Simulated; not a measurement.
Level of theory: DFT PBE, scalar-relativistic, plane waves, PAW. All cells share a 420 eV cutoff and Γ-centred k meshes spaced about 0.3 Å⁻¹ or finer (0.25 for metals, 2π included). No spin polarisation in the final relaxations.

Temperature and zero-point effects are left out. All come from trial cells, and lower structures may exist.

Question: Order these relaxed structures of Ta2Be by energy, lowest first, with the energy over the lowest of them.
A.

```cif
data_structure
_symmetry_space_group_name_H-M 'P6_3/mmc'
_symmetry_Int_Tables_number 194
_cell_length_a 4.4561
_cell_length_b 4.4561
_cell_length_c 5.3062
_cell_angle_alpha 90.000
_cell_angle_beta 90.000
_cell_angle_gamma 120.000
_cell_volume 91.25
loop_
_atom_site_label
_atom_site_type_symbol
_atom_site_symmetry_multiplicity
_atom_site_Wyckoff_symbol
_atom_site_fract_x
_atom_site_fract_y
_atom_site_fract_z
_atom_site_occupancy
Ta1 Ta 2 a 0.00000 0.00000 0.50000 1
Ta2 Ta 2 d 0.66667 0.33333 0.25000 1
Be1 Be 2 c 0.33333 0.66667 0.25000 1
```

B.

```cif
data_structure
_symmetry_space_group_name_H-M 'P-62m'
_symmetry_Int_Tables_number 189
_cell_length_a 6.7650
_cell_length_b 6.7650
_cell_length_c 3.4466
_cell_angle_alpha 90.000
_cell_angle_beta 90.000
_cell_angle_gamma 120.000
_cell_volume 136.60
loop_
_atom_site_label
_atom_site_type_symbol
_atom_site_symmetry_multiplicity
_atom_site_Wyckoff_symbol
_atom_site_fract_x
_atom_site_fract_y
_atom_site_fract_z
_atom_site_occupancy
Ta1 Ta 3 f 0.25501 0.00000 0.00000 1
Ta2 Ta 3 g 0.59597 0.00000 0.50000 1
Be1 Be 2 c 0.33333 0.66667 0.00000 1
Be2 Be 1 b 0.00000 0.00000 0.50000 1
```

C.

```cif
data_structure
_symmetry_space_group_name_H-M 'I4/mcm'
_symmetry_Int_Tables_number 140
_cell_length_a 6.0311
_cell_length_b 6.0311
_cell_length_c 4.9159
_cell_angle_alpha 90.000
_cell_angle_beta 90.000
_cell_angle_gamma 90.000
_cell_volume 178.81
loop_
_atom_site_label
_atom_site_type_symbol
_atom_site_symmetry_multiplicity
_atom_site_Wyckoff_symbol
_atom_site_fract_x
_atom_site_fract_y
_atom_site_fract_z
_atom_site_occupancy
Ta1 Ta 8 h 0.83940 0.66060 0.50000 1
Be1 Be 4 a 0.00000 0.00000 0.75000 1
```

Answer: C (0 meV/atom), B (73 meV/atom), A (167 meV/atom). Forms: C I4/mcm; B Fe2P type, P-62m; A Ni2In type, P6_3/mmc. Counting all near atoms (those within 1.25 times the shortest distance at each site; a plus sign parts nearer from farther groups; a slash parts the counts of unlike sites): C has Ta 15, Be 10; B has Ta 11/4+8, Be 6+3/9; A has Ta 11/14, Be 11.

These runs have no spin–orbit coupling, which can matter for Ta. Cells relaxed within their symmetry can be saddle points. Some candidate types were left out of the draw beforehand, so a known form may be missing.

Run times: 6 of the runs behind this (PBE cell relaxation; inputs of 6 to 9 atoms) needed 14 s to 4.5 min of wall time each (median 92 s), on one thread of AMD EPYC 7571. Launch command: `dft run input.yaml --threads 1 --pin off --max-ram 2560MiB --backend cpu --events-out ev --progress --plain --runs-dir out`. The hosts were shared with other jobs. The program was a development build.
